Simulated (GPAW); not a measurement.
# GaF (P4/mmm) in GPAW: further runs

Aim: see how the results for GaF move with the level of theory and the settings. Levels: PBE, RPBE, RPBE+D3(BJ), RPBE+D4. Tasks: single point, relaxation of cell and atoms.

All numbers are computed with GPAW 26.7.0; they aren't measurements. Logs are shortened: lines on timing, memory, paths and dates and some standing lists are left out, and cuts for length are marked. The log counts tension as positive stress, the text compression.

### 1 The structure

It takes space group P4/mmm (No. 123, tetragonal). Conventional cell: a = 2.888 Å, b = 2.888 Å, c = 3.916 Å, α = 90.00°, β = 90.00°, γ = 90.00°. Ga (site symmetry 4/mmm) is surrounded by 8 F at 2.83 Å and 4 Ga at 2.89 Å. Around F (site symmetry 4/mmm) lie 8 Ga at 2.83 Å and 4 F at 2.89 Å.

The cell was built by a generator and needn't be a form met in nature.

### 2 Single point, PBE

run.py reads:

```python
from ase import Atoms
from ase.dft.bandgap import bandgap
from ase.io import write
from ase.units import GPa
from gpaw import GPAW, PW

atoms = Atoms(['Ga', 'F'],
              cell=[[2.8876551, 0.0, 0.0],
                    [0.0, 2.8876551, 0.0],
                    [0.0, 0.0, 3.9161309]],
              scaled_positions=[[0.0, 0.0, 0.0],
                                [0.5, 0.5, 0.5]],
              pbc=True)

calc = GPAW(mode=PW(600),
            xc='PBE',
            kpts={'size': (7, 7, 6), 'gamma': True},
            occupations={'name': 'fermi-dirac', 'width': 0.05},
            nbands=13,
            maxiter=120,
            txt='gpaw.txt')
atoms.calc = calc
energy = atoms.get_potential_energy()
forces = atoms.get_forces()
stress = atoms.get_stress()
calc.write('gs.gpw')
write('result.traj', atoms)
print(f'Energy: {energy:.6f} eV')
print('Forces (eV/A):')
print(forces.round(4))
print('Stress (GPa):', (stress / GPa).round(3))
print('Fermi level:', round(calc.get_fermi_level(), 4), 'eV')
print(f'Gap: {bandgap(calc)[0]:.4f} eV, direct: {bandgap(calc, direct=True)[0]:.4f} eV')
```

Potentials or basis: GPAW PAW data sets (gpaw-data 1.2.1), pw.

Command:

```console
$ OMP_NUM_THREADS=1 python run.py
```

gpaw.txt:

```text
__  _  _
 | _ |_)|_||  |
 |__||  | ||/\| - 26.7.0

Input parameters:
  mode=PW(ecut=600.0),
  kpts=MonkhorstPack(size=(7, 7, 6), gamma=True),
  maxiter=120,
  nbands=13,
  occupations=Occupations(name='fermi-dirac', width=0.05),
  xc=XC(name='PBE')

Diagonalizing LCAO Hamiltonian
Converting LCAO to pw mode
   .------.
  /|      |
 * |      |
 | | F    |
 | |      |
 | .------.
 |/      /
 Ga-----*

Atoms  # Å, Bohr magnetons
|   | symbol |        x |        y |        z |    initial magnetic moments |
|---|--------|----------|----------|----------|-----------------------------|
| 0 |     Ga | 0.000000 | 0.000000 | 0.000000 | ( 0.0000,  0.0000,  0.0000) |
| 1 |      F | 1.443828 | 1.443828 | 1.958065 | ( 0.0000,  0.0000,  0.0000) |

Unit cell  # Å
| periodic |        x |        y |        z |  lengths |    angles |
|----------|----------|----------|----------|----------|-----------|
|      yes | 2.887655 | 0.000000 | 0.000000 | 2.887655 | 90.000000 |
|      yes | 0.000000 | 2.887655 | 0.000000 | 2.887655 | 90.000000 |
|      yes | 0.000000 | 0.000000 | 3.916131 | 3.916131 | 90.000000 |

Number of symmetries: 16
Symmetry operations  # r_c * U_cc + t_c -> r_c
|    | kind |            matrix            |
|----|------|------------------------------|
|  0 |  E   |  1, 0, 0,  0, 1, 0,  0, 0, 1 |
|  1 |  σ   |  1, 0, 0,  0, 1, 0,  0, 0,-1 |
|  2 |  σ   |  1, 0, 0,  0,-1, 0,  0, 0, 1 |
|  3 |  C2  |  1, 0, 0,  0,-1, 0,  0, 0,-1 |
|  4 |  σ   |  0, 1, 0,  1, 0, 0,  0, 0, 1 |
|  5 |  C2  |  0, 1, 0,  1, 0, 0,  0, 0,-1 |
|  6 |  C4  |  0, 1, 0, -1, 0, 0,  0, 0, 1 |
|  7 |  S4  |  0, 1, 0, -1, 0, 0,  0, 0,-1 |
|  8 |  C4  |  0,-1, 0,  1, 0, 0,  0, 0, 1 |
|  9 |  S4  |  0,-1, 0,  1, 0, 0,  0, 0,-1 |
| 10 |  σ   |  0,-1, 0, -1, 0, 0,  0, 0, 1 |
| 11 |  C2  |  0,-1, 0, -1, 0, 0,  0, 0,-1 |
| 12 |  σ   | -1, 0, 0,  0, 1, 0,  0, 0, 1 |
| 13 |  C2  | -1, 0, 0,  0, 1, 0,  0, 0,-1 |
| 14 |  C2  | -1, 0, 0,  0,-1, 0,  0, 0, 1 |
| 15 |  i   | -1, 0, 0,  0,-1, 0,  0, 0,-1 |

BZ-sampling:
  Number of BZ points: 294
  Number of IBZ points: 40

  Monkhorst-Pack size: [7, 7, 6]
  Monkhorst-Pack shift: [0.0, 0.0, 0.08333333333333333]

K-points  # in reciprocal-cell coordinates
|     |                                coordinates |     weight |
|-----|--------------------------------------------|------------|
|   0 | (  0.00000000,   0.00000000,   0.00000000) | 0.00340136 |
|   1 | (  0.00000000,   0.00000000,   0.16666667) | 0.00680272 |
|   2 | (  0.00000000,   0.00000000,   0.33333333) | 0.00680272 |
|   3 | (  0.00000000,   0.00000000,   0.50000000) | 0.00340136 |
|   4 | (  0.14285714,   0.00000000,   0.00000000) | 0.01360544 |
|   5 | (  0.14285714,   0.00000000,   0.16666667) | 0.02721088 |
|   6 | (  0.14285714,   0.00000000,   0.33333333) | 0.02721088 |
|   7 | (  0.14285714,   0.00000000,   0.50000000) | 0.01360544 |
|   8 | (  0.14285714,   0.14285714,   0.00000000) | 0.01360544 |
|   9 | (  0.14285714,   0.14285714,   0.16666667) | 0.02721088 |
| ... |                                            |            |
|  39 | (  0.42857143,   0.42857143,   0.50000000) | 0.01360544 |

Plane wave coefficients: 1104
Cutoff: 600.0 eV

Spin-components: 1 (collinear spins)
Bands:           13
Projectors:      10
Spin-degeneracy: 2
Datatype:        complex128

Parallelization:
  kpt:    1
  domain: 1
  band:   1

Density:
  Valence electrons: 10.0
  Components: 1
  Grid points: [18 18 24]
  Charge: 0.0  # |e|

Potential:
  Grid points: [18 18 24]

species:
  Ga:
    name:    Gallium
    Z:       31.0
    valence: 3
    core:    28
    charge:  0.0  # [|e|]
    compensation charges:
      type: gauss
      rc: 0.37  # [Å]
      lmax: 2
    cutoffs:
      filter: 2.06  # [Å]
      core: 4.17  # [Å]
    projectors
    | kind |    occ | energy [eV] | rcut [Å] |
    |------|--------|-------------|----------|
    |   4s |  2.000 |      -8.945 |    1.164 |
    |   4p |  1.000 |      -2.580 |    1.164 |
    |    s |        |      18.266 |    1.164 |
    |    p |        |      24.631 |    1.164 |
    |    d |        |       0.000 |    1.164 |

    Using partial waves for Ga as LCAO basis

  F:
    name:    Fluorine
    Z:       9.0
    valence: 7
    core:    2
    charge:  0.0  # [|e|]
    compensation charges:
      type: gauss
      rc: 0.20  # [Å]
      lmax: 2
    cutoffs:
      filter: 1.14  # [Å]
      core: 0.74  # [Å]
    projectors
    | kind |    occ | energy [eV] | rcut [Å] |
    |------|--------|-------------|----------|
    |   2s |  2.000 |     -29.898 |    0.635 |
    |   2p |  5.000 |     -11.110 |    0.635 |
    |    s |        |      -2.687 |    0.635 |
    |    p |        |      16.102 |    0.635 |
    |    d |        |       0.000 |    0.635 |

    Using partial waves for F as LCAO basis

Reference energy: -55598.752314  # eV

eigensolver:
  PPCG
  Converge bands: occupied
  niter=2

density mixing:
  MSR1-Mixer
  Pratt-step length: 0.05
  Maximum mixing coefficient: 0.75
  Old densities: 10
  SVD Regularization: 0.005
  Good broyden scale: 1.0
  Trust region scale: 1.0
  Backstep threshold: 4.0
  History deletion threshold: 6.0
  Fourier metric: weight=20.0, sigma=0.015

occupation numbers:
  Fermi-Dirac:
    width: 0.0500  # eV

poisson solver:
  ecut: 4800.0  # eV

xc functional:
  name: PBE with 2 nearest neighbor stencil

convergence criteria:
- Maximum [total energy] change in last 3 cyles: 0.0005 eV / valence electron
- Maximum integral of absolute [dens]ity change: 0.0001 electrons / valence electron
- Maximum integral of absolute [eigenst]ate change: 4e-08 eV^2 / valence electron
maximum number of iterations: 120

SCF iterations
|iter     | |      energy | eigst |  dens |
|---------|-|-------------|-------|-------|
|iter:   1| |   -8.185486 | -0.70 |       |
|iter:   2| |   -7.892027 | -2.30 | -0.91 |
|iter:   3| |   -7.147814 | -0.88 | -0.96 |
|iter:   4| |   -7.122488 | -2.20 | -1.41 |
|iter:   5| |   -7.116503 | -3.22 | -1.67 |
|iter:   6| |   -7.115858 | -4.32 | -2.37 |
|iter:   7| |   -7.115910c| -4.75 | -2.72 |
|iter:   8| |   -7.115894c| -5.96 | -3.28 |
|iter:   9| |   -7.115894c| -7.85c| -4.07c|

Converged in 9 steps
Energy contributions relative to reference atoms: (reference = -55598.752314)

Energy contributions:
  Kinetic:           5.197401
  Coulomb:          -5.720945
  Zero:              0.231088
  External:          0.000000
  Xc:               -6.823427
  Entropy:          -0.000022
  Spinorbit:         0.000000
  ----------------------------
  Free energy:      -7.115905
  Extrapolated:     -7.115894

dipole moment: (-7.509755, -7.509755, -10.184452)  # |e|*Ang

Fermi level: 2.636
Eigenvalues  # (at kpt = [0.000, 0.000, 0.000])
| band index |      eig [eV] | occ [0-2] |
|------------|---------------|-----------|
|          0 |       -18.775 |     2.000 |
|          1 |        -4.010 |     2.000 |
|          2 |        -1.025 |     2.000 |
|          3 |         0.613 |     2.000 |
|          4 |         0.613 |     2.000 |
|          5 |         8.161 |     0.000 |
|          6 |        11.665 |     0.000 |
|          7 |        12.761 |     0.000 |
|          8 |        12.761 |     0.000 |
|          9 |        14.443 |     0.000 |
|         10 |        19.536 |     0.000 |
|         11 |        22.097 |     0.000 |
|         12 |        22.097 |     0.000 |

Gap: 0.766 eV
Transition (v -> c):
  (s=0, k=37, n=4, [0.43, 0.43, 0.17]) -> (s=0, k=24, n=5, [0.43, 0.00, 0.00])
Direct/indirect transitions are different
Direct gap: 1.996 eV
Transition at: (s=0, k=24, n=4, [0.43, 0.00, 0.00])

Forces  # eV/Ang
|        x |        y |       z |
|----------|----------|---------|
| -0.00000 |  0.00000 | 0.00000 |  # Ga   0
| -0.00000 | -0.00000 | 0.00000 |  # F    1

Stress tensor  # eV/Ang^3
|         x |         y |        z |
|-----------|-----------|----------|
| -0.004243 |  0.000000 | 0.000000 |
|  0.000000 | -0.004243 | 0.000000 |
|  0.000000 |  0.000000 | 0.093280 |

# Writing to gs.gpw (mode='')
```

stdout:

```text
Energy: -7.115894 eV
Forces (eV/A):
[[-0.  0.  0.]
 [-0. -0.  0.]]
Stress (GPa): [-0.68  -0.68  14.945  0.     0.     0.   ]
Fermi level: 2.6359 eV
Gap: 0.7659 eV, direct: 1.9958 eV
```

It took 13 s on 1 thread of Arm Neoverse V1, shared host; peak memory 0.14 GiB.

What came out:

| Property | Result |
| --- | --- |
| Free energy | -7.1159 eV |
| Pressure | -4.5 GPa |
| Band gap on the k mesh | 0.77 eV, indirect (least direct gap 2.00 eV) |

Stress tensor (GPa, compression positive):
```
  0.68   0.00   0.00
  0.00   0.68   0.00
  0.00   0.00 -14.95
```

Caveat: the cutoff is short for stress and forces, so pressures can be off by a GPa or more; the data sets keep Ga 3d, Li 1s and Be 1s frozen, and some such compounds lay over 1.5 % in volume off other programs; an odd mesh through Γ misses points on the zone boundary, where band edges often lie.

### 3 Relaxation of cell and atoms, RPBE

run.py reads:

```python
from ase import Atoms
from ase.filters import FrechetCellFilter
from ase.io import write
from ase.optimize import BFGS
from gpaw import GPAW, PW

atoms = Atoms(['Ga', 'F'],
              cell=[[2.8876551, 0.0, 0.0],
                    [0.0, 2.8876551, 0.0],
                    [0.0, 0.0, 3.9161309]],
              scaled_positions=[[0.0, 0.0, 0.0],
                                [0.5, 0.5, 0.5]],
              pbc=True)

calc = GPAW(mode=PW(800),
            xc='RPBE',
            kpts={'size': (9, 9, 7), 'gamma': True},
            occupations={'name': 'fermi-dirac', 'width': 0.05},
            nbands=13,
            convergence={'density': 1e-05, 'forces': 0.0001},
            maxiter=150,
            txt='gpaw.txt')
atoms.calc = calc
opt = BFGS(FrechetCellFilter(atoms), trajectory='relax.traj', logfile='-')
done = opt.run(fmax=0.02, steps=60)
calc.write('gs.gpw')
write('result.traj', atoms)
print('Converged:', done)
print('Cell:', atoms.cell.cellpar().round(4))
print('Volume:', round(atoms.get_volume(), 4))
print(atoms.get_scaled_positions().round(5))
```

Potentials or basis: the program's PAW data sets (release 1.2.1) made for this functional, pw.

Command:

```console
$ OMP_NUM_THREADS=1 python run.py
```

Run time: 3.3 min. Hardware: 1 thread of Arm Neoverse V1, shared host; peak memory 0.33 GiB.

Results (log left out):

| Property | Result |
| --- | --- |
| Free energy | -6.8507 eV |
| Relaxed volume | 16.30 Å³/atom |
| Relaxed cell | a = 3.196 Å, b = 3.196 Å, c = 3.190 Å, α = 90.00°, β = 90.00°, γ = 90.00° |
| Space group after relaxing (to 0.05 Å) | Pm-3m (No. 221) |
| Energy gained by relaxing | 129.5 meV/atom |
| Ionic steps | 10 |
| Pressure after relaxing | 0.0 GPa |
| Band gap on the k mesh | 1.45 eV, indirect (least direct gap 1.87 eV) |

The path:
| step | energy change (eV) | largest force (eV/Å) | pressure (GPa) | volume (Å³) |
| --- | --- | --- | --- | --- |
| 1 | 0.0000 | 0.0000 | -2.56 | 32.65 |
| 2 | -0.0241 | 0.0000 | -2.23 | 32.47 |
| 3 | -0.1756 | 0.0000 | 1.65 | 30.68 |
| 4 | -0.1942 | 0.0000 | 3.03 | 30.19 |
| 5 | -0.2047 | 0.0000 | 3.53 | 30.08 |
| 6 | -0.2204 | 0.0000 | 3.39 | 30.29 |
| 7 | -0.2367 | 0.0000 | 2.30 | 30.92 |
| 8 | -0.2466 | 0.0000 | 1.35 | 31.53 |
| 9 | -0.2577 | 0.0000 | 0.17 | 32.43 |
| 10 | -0.2590 | 0.0000 | -0.02 | 32.59 |

Final structure:
```cif
data_structure
_symmetry_space_group_name_H-M 'P 1'
_symmetry_Int_Tables_number 1
_cell_length_a 3.1964
_cell_length_b 3.1964
_cell_length_c 3.1898
_cell_angle_alpha 90.000
_cell_angle_beta 90.000
_cell_angle_gamma 90.000
_cell_volume 32.59
loop_
_atom_site_label
_atom_site_type_symbol
_atom_site_fract_x
_atom_site_fract_y
_atom_site_fract_z
_atom_site_occupancy
Ga1 Ga 0.00000 0.00000 0.00000 1
F1 F 0.50000 0.50000 0.50000 1
```

Levels at points of the mesh, in eV from the valence-band top:
| k point | band 3 | band 4 | band 5 | band 6 | band 7 | band 8 |
| --- | --- | --- | --- | --- | --- | --- |
| (0.00, 0.00, 0.00) | -2.66 | -2.66 | -2.65 | 8.86 | 8.86 | 8.90 |

Caveat: the data sets keep Ga 3d, Li 1s and Be 1s frozen, and some such compounds lay over 1.5 % in volume off other programs; the real-space grid changes only in steps as the cell moves; an odd mesh through Γ misses points on the zone boundary, where band edges often lie.

### 4 Relaxation of cell and atoms, RPBE+D3(BJ)

run.py reads:

```python
from ase.calculators.mixing import SumCalculator
from ase.filters import FrechetCellFilter
from ase.io import read, write
from ase.optimize import BFGS
from dftd3.ase import DFTD3
from gpaw import GPAW, PW

atoms = read('POSCAR')

calc = GPAW(mode=PW(800),
            xc='RPBE',
            kpts={'size': (9, 9, 7), 'gamma': True},
            occupations={'name': 'fermi-dirac', 'width': 0.05},
            nbands=13,
            convergence={'density': 1e-05, 'forces': 0.0001},
            maxiter=150,
            txt='gpaw.txt')
atoms.calc = SumCalculator([calc, DFTD3(method='rpbe', damping='d3bj')])
opt = BFGS(FrechetCellFilter(atoms), trajectory='relax.traj', logfile='-')
done = opt.run(fmax=0.02, steps=60)
calc.write('gs.gpw')
write('result.traj', atoms)
print('Converged:', done)
print('Cell:', atoms.cell.cellpar().round(4))
print('Volume:', round(atoms.get_volume(), 4))
print(atoms.get_scaled_positions().round(5))
```

POSCAR reads:

```
GaF
1.0
    2.8876551000      0.0000000000      0.0000000000
    0.0000000000      2.8876551000      0.0000000000
    0.0000000000      0.0000000000      3.9161309000
Ga F
1 1
Direct
    0.0000000000      0.0000000000      0.0000000000
    0.5000000000      0.5000000000      0.5000000000
```

Command:

```console
$ OMP_NUM_THREADS=1 python run.py
```

Wall time 2.7 min (1 thread of Arm Neoverse V1, shared host); peak memory 0.28 GiB.

It converged, with:

```yaml
Free_energy: -8.2097 eV
Relaxed_volume: 13.45 Å³/atom
Relaxed_cell: a = 3.004 Å, b = 3.004 Å, c = 2.981 Å, α = 90.00°, β = 90.00°, γ = 90.00°
Space_group_after_relaxing_to_0.05_Å: Pm-3m (No. 221)
Energy_gained_by_relaxing: 177.4 meV/atom
Ionic_steps: 10
Pressure_after_relaxing: -0.1 GPa
Band_gap_on_the_k_mesh: 0.68 eV, indirect (least direct gap 1.73 eV)
Dispersion_energy_per_atom: -0.786 eV
```

Step by step:
| step | energy change (eV) | largest force (eV/Å) | pressure (GPa) | volume (Å³) |
| --- | --- | --- | --- | --- |
| 1 | 0.0000 | 0.0000 | -8.64 | 32.65 |
| 2 | -0.0458 | 0.0000 | -8.15 | 32.04 |
| 3 | -0.2857 | 0.0000 | -3.64 | 27.63 |
| 4 | -0.2877 | 0.0000 | 5.15 | 24.89 |
| 5 | -0.3105 | 0.0000 | 1.04 | 25.97 |
| 6 | -0.3120 | 0.0000 | 1.09 | 25.97 |
| 7 | -0.3458 | 0.0000 | 0.35 | 26.63 |
| 8 | -0.3546 | 0.0000 | -0.41 | 27.01 |
| 9 | -0.3554 | 0.0000 | -0.38 | 27.00 |
| 10 | -0.3548 | 0.0000 | -0.11 | 26.90 |

Final structure:
```
Ga F
1.0
     3.00361    0.00000    0.00000
     0.00000    3.00361    0.00000
     0.00000    0.00000    2.98120
Ga F
1 1
Direct
  0.00000 0.00000 0.00000
  0.50000 0.50000 0.50000
```

Levels at points of the mesh, in eV from the valence-band top:
```tsv
k point	band 2	band 3	band 4	band 5	band 6	band 7	band 8	band 9
(0.00, 0.00, 0.00)	-6.50	-4.30	-4.30	-4.25	9.39	9.39	9.56	9.79
```

Caveat: the data sets keep Ga 3d, Li 1s and Be 1s frozen, and some such compounds lay over 1.5 % in volume off other programs; the real-space grid changes only in steps as the cell moves; the volume moved by over 15 % at a fixed basis, so the end points are rough; an odd mesh through Γ misses points on the zone boundary, where band edges often lie.

### 5 Relaxation of cell and atoms, RPBE+D4

Edit run.py of step 4 so:

```diff
@@ -1,9 +1,16 @@
+from ase import Atoms
 from ase.calculators.mixing import SumCalculator
 from ase.filters import FrechetCellFilter
-from ase.io import read, write
+from ase.io import write
 from ase.optimize import BFGS
-from dftd3.ase import DFTD3
+from dftd4.ase import DFTD4
 from gpaw import GPAW, PW
 
-atoms = read('POSCAR')
+atoms = Atoms(['Ga', 'F'],
+              cell=[[2.8876551, 0.0, 0.0],
+                    [0.0, 2.8876551, 0.0],
+                    [0.0, 0.0, 3.9161309]],
+              scaled_positions=[[0.0, 0.0, 0.0],
+                                [0.5, 0.5, 0.5]],
+              pbc=True)
 
@@ -17,3 +24,3 @@
             txt='gpaw.txt')
-atoms.calc = SumCalculator([calc, DFTD3(method='rpbe', damping='d3bj')])
+atoms.calc = SumCalculator([calc, DFTD4(method='rpbe')])
 opt = BFGS(FrechetCellFilter(atoms), trajectory='relax.traj', logfile='-')
```

Command:

```console
$ OMP_NUM_THREADS=1 python run.py
```

It took 3.1 min on 1 thread of Arm Neoverse V1, shared host; peak memory 0.29 GiB.

Results (log left out):

```yaml
Free_energy: -7.8364 eV
Relaxed_volume: 14.89 Å³/atom
Relaxed_cell: a = 3.104 Å, b = 3.104 Å, c = 3.091 Å, α = 90.00°, β = 90.00°, γ = 90.00°
Space_group_after_relaxing_to_0.05_Å: Pm-3m (No. 221)
Energy_gained_by_relaxing: 149.4 meV/atom
Ionic_steps: 10
Pressure_after_relaxing: 0.2 GPa
Band_gap_on_the_k_mesh: 1.05 eV, indirect (least direct gap 1.78 eV)
Dispersion_energy_per_atom: -0.519 eV
```

Step by step:
```csv
step,energy change (eV),largest force (eV/Å),pressure (GPa),volume (Å³)
1,0.0000,0.0000,-6.93,32.65
2,-0.0424,0.0000,-6.35,32.16
3,-0.2202,0.0000,0.66,28.64
4,-0.2254,0.0000,2.41,28.05
5,-0.2303,0.0000,2.83,27.96
6,-0.2554,0.0000,3.30,28.11
7,-0.2863,0.0000,2.08,28.89
8,-0.2967,0.0000,0.37,29.67
9,-0.2975,0.0000,0.47,29.64
10,-0.2989,0.0000,0.20,29.78
```

Final structure:
```
Ga F
1.0
     3.10389    0.00000    0.00000
     0.00000    3.10389    0.00000
     0.00000    0.00000    3.09126
Ga F
1 1
Direct
  0.00000 0.00000 0.00000
  0.50000 0.50000 0.50000
```

Levels at points of the mesh, in eV from the valence-band top:
| k point | band 3 | band 4 | band 5 | band 6 | band 7 | band 8 |
| --- | --- | --- | --- | --- | --- | --- |
| (0.00, 0.00, 0.00) | -3.43 | -3.43 | -3.41 | 9.07 | 9.07 | 9.16 |

Caveat: the data sets keep Ga 3d, Li 1s and Be 1s frozen, and some such compounds lay over 1.5 % in volume off other programs; the real-space grid changes only in steps as the cell moves; an odd mesh through Γ misses points on the zone boundary, where band edges often lie.

### 6 The runs side by side

```csv
task,level,potentials or basis,cell,k mesh,cutoff (eV),maxiter,convergence,optimizer,fmax,max steps,gap on the mesh (eV),pressure (GPa),relaxed volume (Å³/atom)
single point,PBE,"GPAW PAW data sets (gpaw-data 1.2.1), pw",as given,7 × 7 × 6,600,120,default,-,-,-,0.77,-4.5,-
relaxation of cell and atoms,RPBE,"the program's PAW data sets (release 1.2.1) made for this functional, pw",relaxed,9 × 9 × 7,800,150,density=1e-05 forces=0.0001,BFGS,0.02 eV/Å,60,1.45,0.0,16.30
relaxation of cell and atoms,RPBE+D3(BJ),"the program's PAW data sets (release 1.2.1) made for this functional, pw",relaxed,9 × 9 × 7,800,150,density=1e-05 forces=0.0001,BFGS,0.02 eV/Å,60,0.68,-0.1,13.45
relaxation of cell and atoms,RPBE+D4,"the program's PAW data sets (release 1.2.1) made for this functional, pw",relaxed,9 × 9 × 7,800,150,density=1e-05 forces=0.0001,BFGS,0.02 eV/Å,60,1.05,0.2,14.89
```

Alike in all rows: no spin polarisation; smearing fermi-dirac 0.05 eV.

Caveats: the data sets keep Ga 3d, Li 1s and Be 1s frozen, and some such compounds lay over 1.5 % in volume off other programs; an odd mesh through Γ misses points on the zone boundary, where band edges often lie; the real-space grid changes only in steps as the cell moves (some runs); the cutoff is short for stress and forces, so pressures can be off by a GPa or more (some runs); the volume moved by over 15 % at a fixed basis, so the end points are rough (some runs).

Absolute energies hang on the potentials; compare differences alone.
